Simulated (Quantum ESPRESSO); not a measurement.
**CuO in Quantum ESPRESSO: the effect of functional**

The system is CuO.

```
Cu O
1.0
     2.83633    0.00000    0.00000
    -1.41816    2.45633    0.00000
     0.00000    0.00000    2.76811
Cu O
1 1
Direct
  0.00000 0.00000 0.00000
  0.66667 0.33333 0.50000
```

Measurements of this composition are mostly on another form, of space group No. 15.

Alike in all runs:

* Program: Quantum ESPRESSO 7.5
* Task: phonons
* Cutoff: 762 eV
* Density cutoff: 6095 eV
* k mesh: 8 × 8 × 7
* Occupations: cold, width 0.2 eV
* Spin: no spin polarisation

Each run relaxes the cell or the atoms first.

```tsv
functional	potentials or basis	relaxed volume (Å³/atom)	highest phonon frequency (cm⁻¹)
LDA	GBRV 1.5 LDA	8.91	334
PBEsol	GBRV 1.5 PBEsol	9.23	315
AM05	GBRV 1.5 PBE	9.25	310
BLYP	GBRV 1.5 PBE	?	?
RPBE	GBRV 1.5 PBE	10.02	261
vdW-DF-cx	GBRV 1.5 PBE	9.30	322
```

Question: What does the run with functional BLYP give?

Answer: Relaxed volume 10.17 Å³/atom; highest phonon frequency 244 cm⁻¹.

Caveats: the mesh is thin for the phonons of a metal; some modes are imaginary; an odd number of electrons without spin polarisation forces a metal; a magnetic or distorted state may lie lower; the run has no spin polarisation; the potentials were made for another functional, which shifts forces and pressure (some runs).

Runs at the PBE level aren't shown here.

Wall time of the runs: LDA phonon run, 4.5 min; PBEsol phonon run, 4.9 min; AM05 phonon run, 5 min; RPBE phonon run, 6.7 min; BLYP phonon run, 6.9 min; vdW-DF-cx phonon run, 9.7 min. They ran on one thread of Arm Neoverse V1. This isn't a like-for-like benchmark. The hosts were shared with other jobs, which can slow a run.
